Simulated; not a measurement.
## What DFT gives for GeP

```
CELL_PARAMETERS angstrom
5.16706 0.00000 0.00000
-0.00540 -3.79139 0.00000
0.00000 0.00000 20.54043
ATOMIC_POSITIONS crystal
P 0.76948 0.33875 0.04221
P 0.28824 0.77983 0.13068
P 0.81023 0.19775 0.23130
P 0.30948 0.65828 0.32147
P 0.82119 0.08505 0.41851
P 0.30387 0.52775 0.51584
P 0.79964 0.01081 0.59622
Ge 0.29181 0.24714 0.05758
Ge 0.79903 0.67843 0.15468
Ge 0.30764 0.12991 0.23844
Ge 0.79749 0.58383 0.33133
Ge 0.26181 0.01787 0.42464
Ge 0.80213 0.43690 0.51918
Ge 0.32800 0.93013 0.61645
```

Single point with PBE, no spin polarisation. Cutoff 420 eV, PAW datasets, 4×5×1 (shifted by 0.5, 0.5, 0 steps) k mesh, fermi-dirac filling (width 0.1 eV).

**Electronic structure.** It is a metal, with about 5.5 states/eV a cell as the mean within 0.25 eV of the Fermi level, mostly P p (57 %) and Ge p (27 %).
**Formation energy.** 0.26 eV an atom against the elements' usual phases (free molecules for gases, crystals otherwise, with no correction for O₂ or N₂), so at this geometry it isn't bound against them. Relaxing would lower it.
**Forces.** The largest is on P5: 1.64 eV/Å, components (-1.20, -0.55, -0.97). It makes 143° with the line to a nearest neighbour, Ge12 at 2.29 Å, pointing away from it.

Origin: a slab in vacuum, so it need not be a known compound. Caveats: the exchange-correlation potential is rough where the density is thin; the k mesh is coarse if the cell is a metal; atoms or cell far from equilibrium; stress is the mean over slab and vacuum.

Timing: the run behind this (14 atoms in its input) took 51 s of wall time on 2 threads (processor not recorded). The program was a development build.
